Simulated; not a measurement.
**MoS2: a single-point run**

Wanted: a converged single-point run for MoS2, and a check of what comes out. The structure is shown as the input types it. The cell is built on a prototype (CdCl2 type) and needn't be the phase found in nature.

Program: an electronic-structure code. Level of theory: density functional or hybrid calculation with the settings of its input, plane waves (as first typed). These are calculated values, not measurements.

5 further runs of the same task are left out: 2 for a known fault of the program, 3 that didn't finish.

### 1 The structure to begin with

It takes space group R-3m (No. 166, trigonal). Conventional cell: a = 3.193 Å, b = 3.193 Å, c = 18.232 Å, α = 90.00°, β = 90.00°, γ = 120.00°. Around Mo (site symmetry -3m) lie 6 S at 2.42 Å. Around S (site symmetry 3m) lie 3 Mo at 2.42 Å.

As a file:

```
Mo S
1.0
     1.59653    0.92176    6.07723
    -1.59653    0.92176    6.07723
     0.00000   -1.84351    6.07723
Mo S
1 2
Direct
  0.00000 0.00000 0.00000
  0.24743 0.24743 0.24743
  0.75257 0.75257 0.75257
```

### 2 Running it

Input file input.yaml:

```yaml
crystal:
  lattice:
    - [1.5965300489, 0.9217570535, 6.0772313985]
    - [-1.5965300489, 0.9217570535, 6.0772313985]
    - [0.0, -1.843514107, 6.0772313985]
  atoms:
    - { symbol: Mo, position: [0.0, 0.0, 0.0] }
    - { symbol: S, position: [0.2474267338, 0.2474267338, 0.2474267338] }
    - { symbol: S, position: [0.7525732662, 0.7525732662, 0.7525732662] }
kpoints:
  mp_grid: { grid: [4, 4, 4] }
hamiltonian:
  xc: hse06
scf:
  occupations: { method: fermi_dirac, width: 0.02 }
  n_extra_bands: 4
  max_iter: 91
output:
  forces: true
  stress: true
  eigenvalues: true
basis:
  ecutwfc: 40
```

The run is started by

```sh
$ dft run input.yaml --threads 4 --pin off --max-ram 3686MiB --backend cpu --events-out ev --progress --plain --runs-dir out
```

What happens when this is run?

The program finished normally, with warnings (cutoff below recommended, filled band counts differ across k points, stress exchange threshold loose). It gives a pressure of -1042 GPa and a largest force of 5.2 eV/Å, which is large.

In the input, basis.ecutwfc is 40. The cutoff lies far under what these potentials need. The potentials' recommended cutoff is 420 eV.

Run again and compare: delete basis.ecutwfc (the default then holds).

Time and hardware: of two timed runs behind this (inputs of 3 atoms), the shorter took 5.8 s of wall time and the longer 23 s, on 4 threads (processor not recorded). Among them: HSE06 single point, 23 s. The program was a development build.
